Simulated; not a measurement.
What a trial cell of AlC3 relaxes into

The calculation used DFT PBE, scalar-relativistic, plane waves, PAW. Cutoff 420 eV, Γ-centred k mesh, Gaussian smearing, no spin polarisation in the final step.

AlC3 was placed on the BiF3 (D0_3) structure type (Fm-3m, No. 225), with Al in place of Bi, C in place of F, at a guessed volume.

```
Al C
1.0
     0.00000    2.78322    2.78322
     2.78322    0.00000    2.78322
     2.78322    2.78322    0.00000
Al C
1 3
Direct
  0.00000 0.00000 0.00000
  0.50000 0.50000 0.50000
  0.25000 0.25000 0.25000
  0.75000 0.75000 0.75000
```

Cell and atoms relax at zero pressure; the relaxation can't lower the symmetry of the start. After a coarse first stage the cell is made exact in the group found at 0.06 Å.

The zero of energy is the elements' standard structures at the same level; no fitted shifts are applied.

(1) Describe the relaxed structure.

(2) What are its volume, energy, density and gap?

Answers

(1) It keeps Fm-3m (No. 225). The result has the BiF3 (D0_3) structure. Conventional cell: a = 5.187 Å. Al is coordinated by 8 C at 2.25 Å and 6 C at 2.59 Å; C on Wyckoff site b (1 atom of the primitive cell) has 8 C at 2.25 Å and 6 Al at 2.59 Å; C on Wyckoff site c (2 atoms of the primitive cell) has 4 Al at 2.25 Å, 4 C at 2.25 Å and 6 C at 2.59 Å.

```cif
data_structure
_symmetry_space_group_name_H-M 'Fm-3m'
_symmetry_Int_Tables_number 225
_cell_length_a 5.1866
_cell_length_b 5.1866
_cell_length_c 5.1866
_cell_angle_alpha 90.000
_cell_angle_beta 90.000
_cell_angle_gamma 90.000
_cell_volume 139.53
loop_
_atom_site_label
_atom_site_type_symbol
_atom_site_symmetry_multiplicity
_atom_site_Wyckoff_symbol
_atom_site_fract_x
_atom_site_fract_y
_atom_site_fract_z
_atom_site_occupancy
Al1 Al 4 a 0.00000 0.00000 0.00000 1
C1 C 4 b 0.50000 0.00000 0.00000 1
C2 C 8 c 0.25000 0.75000 0.75000 1
```

(2) The volume per atom is 8.72 Å³ and the density is 3.00 g/cm³. The energy over the elements is 2.86 eV/atom and the gap on the 16×16×16 mesh is 0 eV (a metal).

The final run used a 16×16×16 mesh on its 4-atom cell and 0.10 eV smearing. For metals, differences of a few meV/atom aren't resolved. Symmetry constrained the relaxation, so the result can be a saddle point.

Cost: 3 runs of about 0.39 core-minutes in all, on Arm Neoverse V2 (shared hosts).